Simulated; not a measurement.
# NiSb₂: reading a single point

```yaml
crystal:
  lattice:
    - [3.62085, 0.00000, 0.00000]
    - [-1.81043, 3.13575, 0.00000]
    - [0.00000, -2.09050, 5.90530]
  atoms:
    - { symbol: Ni, position: [0.00000, 0.00000, 0.00000] }
    - { symbol: Sb, position: [0.25000, 0.50000, 0.75000] }
    - { symbol: Sb, position: [0.75000, 0.50000, 0.25000] }
```

The numbers come from plane-wave PAW DFT: PBE, no spin polarisation, 420 eV, 11×11×11 Γ-centred k points, fermi-dirac occupations (width 0.1 eV). Nothing was relaxed.

**Electronic structure.** It is a metal, with about 2 states/eV a cell as the mean within 0.25 eV of the Fermi level, mostly Sb p (73 %) and Ni d (18 %).
**Forces.** Nearly at rest: the largest force is 0.028 eV/Å.
**Charges.** Bader charges in e: Ni -0.39, Sb +0.20. In the mean Sb gives up most and Ni takes most, against the order of Pauling's electronegativities.
**Stress.** The pressure is 1.9 GPa (compression positive), so with the atoms held at these fractions the cell would first expand.

Origin: a known structure type with other elements, at an estimated volume, so it need not be a known compound. Caveats: no spin polarisation, so a magnetic state may lie lower.

The run behind this (3 atoms in its input) took 39 s of wall time on one thread (processor not recorded). The program was a development build.
